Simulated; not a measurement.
An ordered 8-atom cell of Al4Sb3N on the wurtzite lattice (P3m1): a band-structure calculation in a plane-wave code (PBE). The geometry is the r2SCAN minimum.

Input (YAML):
```yaml
crystal:
  lattice:
    - [4.0967754024, 0.0, 0.0]
    - [-2.0483877012, 3.5479115721, 0.0]
    - [0.0, 0.0, 13.3816218036]
  atoms:
    - { symbol: "N", position: [0.6666666667, 0.3333333333, -0.0025968767] }
    - { symbol: Sb, position: [0.6666666667, 0.3333333333, 0.4982624699] }
    - { symbol: Sb, position: [0.3333333333, 0.6666666667, 0.7746658304] }
    - { symbol: Sb, position: [0.3333333333, 0.6666666667, 0.2221225429] }
    - { symbol: Al, position: [0.6666666667, 0.3333333333, 0.8593616299] }
    - { symbol: Al, position: [0.6666666667, 0.3333333333, 0.2987712092] }
    - { symbol: Al, position: [0.3333333333, 0.6666666667, 0.5764203423] }
    - { symbol: Al, position: [0.3333333333, 0.6666666667, 0.0229928519] }
kpoints:
  mp_grid: { grid: [12, 12, 2] }
  band_path:
    path:
      - [[0.0, 0.0, 0.0], [0.5, 2.270972353315e-17, 2.453055425917e-32], [0.3333333333333, 0.3333333333333, 4.098492524823e-32], [0.0, 0.0, 0.0], [1.558380359892e-50, 2.516060138261e-49, 0.5], [0.5, 2.270972353315e-17, 0.5], [0.3333333333333, 0.3333333333333, 0.5], [1.558380359892e-50, 2.516060138261e-49, 0.5]]
      - [[0.5, 2.270972353315e-17, 0.5], [0.5, 2.270972353315e-17, 2.453055425917e-32]]
      - [[0.3333333333333, 0.3333333333333, 0.5], [0.3333333333333, 0.3333333333333, 4.098492524823e-32]]
    npoints: 10
hamiltonian:
  xc: pbe
scf:
  occupations: { method: fermi_dirac, width: 0.02 }
  n_extra_bands: 6
output:
  forces: true
  stress: true
  eigenvalues: true
```

Run as `dft run input.yaml --threads 2 --pin off --max-ram 18432MiB --backend cpu --events-out ev --progress --plain --runs-dir out`. It took 17 s on 2 threads of AMD EPYC 7R13 Processor (Zen 3) (shared host); peak host memory 0.77 GiB.

The log, with set-up remarks and timings taken out:
```
Functional definition: PBE
Crystal: 8 atoms, lattice volume = 194.502 Å³
Basis set: ecut = 420 eV, 3825 PW (Γ)
Bands: 37, of which v1, the nominal top of the filled ones, is band 31 counted from 1 (30 counted from 0)
Symmetry: 6 space group operations
Space group: P3m1 (ITA 156)
k-points: 38 of 288 (time reversal used)
Free energy (F): -21987.493482 eV
Internal energy: -21987.492406 eV  (E = F + TS)
E sigma→0 (E₀):  -21987.492944 eV
Entropy (-TS):   -0.001076 eV (-0.135 meV/atom)
Fermi energy:    6.724028 eV
--- Forces (eV/Å), atoms counted from 1 ---
  atom   1  N       0.00000      0.00000      0.25253
  atom   2  Sb      0.00000      0.00000    -0.06191
  atom   3  Sb      0.00000      0.00000    -0.11085
  atom   4  Sb      0.00000      0.00000    -0.02807
  atom   5  Al      0.00000      0.00000    -0.04711
  atom   6  Al      0.00000      0.00000      0.07028
  atom   7  Al      0.00000      0.00000      0.05594
  atom   8  Al      0.00000      0.00000    -0.13083
--- Stress (GPa, compression-positive) ---
        1.275891       0.000000       0.000000
        0.000000       1.275891       0.000000
        0.000000       0.000000       1.933456
  P = ⅓ Tr σ = 1.4951 GPa (14.951 kbar)
```

Levels along the path, in eV from the valence top (v1 is the last filled band, c1 the first empty one):
```tsv
point	distance (1/Å)	v2	v1	c1	c2
Γ	0.00	-0.34	0.00	0.00	2.03
·	0.44	-1.17	-0.66	0.16	1.66
M	0.89	-1.74	-1.15	0.43	1.11
·	1.14	-2.11	-1.85	1.11	1.44
K	1.40	-2.24	-1.69	1.35	1.66
·	1.91	-1.79	-1.32	0.58	2.19
Γ	2.42	-0.34	0.00	0.00	2.03
·	2.54	-0.31	-0.02	-0.02	2.04
A	2.65	-0.24	-0.04	-0.04	1.88
·	3.10	-1.03	-0.76	0.33	1.59
L	3.54	-1.56	-1.28	0.11	1.15
·	3.80	-2.26	-2.02	0.79	1.74
H	4.05	-2.66	-2.22	1.62	1.65
·	4.56	-1.57	-1.35	0.63	1.82
A	5.07	-0.24	-0.04	-0.04	1.88
L	5.07	-1.56	-1.28	0.11	1.15
·	5.17	-1.63	-1.22	0.19	1.11
·	5.28	-1.73	-1.16	0.42	1.10
M	5.31	-1.74	-1.15	0.43	1.11
H	5.31	-2.66	-2.22	1.62	1.65
·	5.38	-2.51	-2.07	1.57	1.62
·	5.50	-2.27	-1.73	1.37	1.67
K	5.54	-2.24	-1.69	1.35	1.66
```

PBE gives no gap: the lowest nominally empty band dips 0.33 eV below the top of the last filled one (its bottom at Γ–M (0.33 of the way from Γ), the top at Γ), so the cell is a metal or semimetal at this level. The mean pressure at these positions is +1.50 GPa, compression counted positive. The largest force is 0.25 eV/Å.

Values at 0 K without nuclear motion; spin polarisation is off, and the phase may be a hypothetical one.

No spin-orbit coupling is included; it can move band edges with weight on the heavy atoms by tenths of an eV.

Where bands overlap, v1 and c1 are numbered by the electron count and aren't everywhere filled or empty.
